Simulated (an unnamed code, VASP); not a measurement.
# AlAs: VASP beside the unnamed code

Contents of POSCAR:

```
AlAs
1.0
    4.0069800254      0.0000000000      0.0000000000
   -2.0034900127      3.4701464945      0.0000000000
    0.0000000000      0.0000000000      6.5841379821
Al As
2 2
Direct
    0.3333333333      0.6666666667      0.0002552169
    0.6666666667      0.3333333333      0.5002552169
    0.3333333333      0.6666666667      0.3747447831
    0.6666666667      0.3333333333      0.8747447831
```

The input INCAR.step1:

```
PREC = Accurate
ENCUT = 520
ISMEAR = 0
SIGMA = 0.01
LREAL = False
LASPH = True
NELM = 100
NBANDS = 16
GGA = PE
ALGO = Normal
EDIFF = 1E-4
LWAVE = True
LCHARG = False
```

The input INCAR.step2:

```
PREC = Accurate
ENCUT = 520
EDIFF = 1E-6
ISMEAR = 0
SIGMA = 0.01
LREAL = False
LASPH = True
NELM = 100
ALGO = Normal
ISIF = 2
LWAVE = False
LCHARG = True
METAGGA = R2SCAN
LMIXTAU = True
LELF = True
LVHAR = True
NBANDS = 16
ISTART = 1
```

KPOINTS

```
Automatic mesh
0
Gamma
  6 6 4
```

Input for the unnamed code:

```yaml
crystal:
  lattice:
    - [4.0069800254, 0.0, 0.0]
    - [-2.0034900127, 3.4701464945, 0.0]
    - [0.0, 0.0, 6.5841379821]
  atoms:
    - { symbol: Al, position: [0.3333333333, 0.6666666667, 0.0002552169] }
    - { symbol: Al, position: [0.6666666667, 0.3333333333, 0.5002552169] }
    - { symbol: As, position: [0.3333333333, 0.6666666667, 0.3747447831] }
    - { symbol: As, position: [0.6666666667, 0.3333333333, 0.8747447831] }
kpoints:
  mp_grid: { grid: [6, 6, 4] }
hamiltonian:
  xc: r2scan
scf:
  occupations: { method: fixed }
output:
  optics: { e_range: [0, 13], de: 0.05, sigma: 0.1 }
```

Alike in both runs: task single point; functional r2SCAN; k mesh 6 × 6 × 4; no spin polarisation.

```csv
,VASP,unnamed code
version,VASP 6.6.1,unnamed code
potentials or method,"VASP PAW PBE potentials, release 64 (Al, As)","plane waves, PAW"
plane-wave cutoff (eV),520,500
occupations,"gaussian, width 0.01 eV",fixed
valence electrons in the cell,16,36
```

```tsv
	VASP	unnamed code	unnamed code less VASP
gap on the k mesh at the Fermi level (eV)	2.12	2.13	+0.009
```

The two sets of potentials don't hold the same shells in valence.

 A k mesh can miss the band edges. r2SCAN opens gaps a little over a GGA but as a rule still falls short of measured ones.

Time and hardware:

|  | VASP | unnamed code |
| --- | --- | --- |
| wall time | not given | 31 s |
| run on | 1 core | 4 threads |
| processor | AMD EPYC 7R43 (Zen 3) | Arm Neoverse V1 |
| launch command | `mpirun -np 1 vasp_std > vasp.out` | `dft run input.yaml --threads 4 --pin off --max-ram 3686MiB --backend cpu --events-out ev --progress --plain --runs-dir out` |

Each run was timed once on a host shared with other jobs, which can slow it. A time includes anything else that the run computed. The unnamed code was a development build.
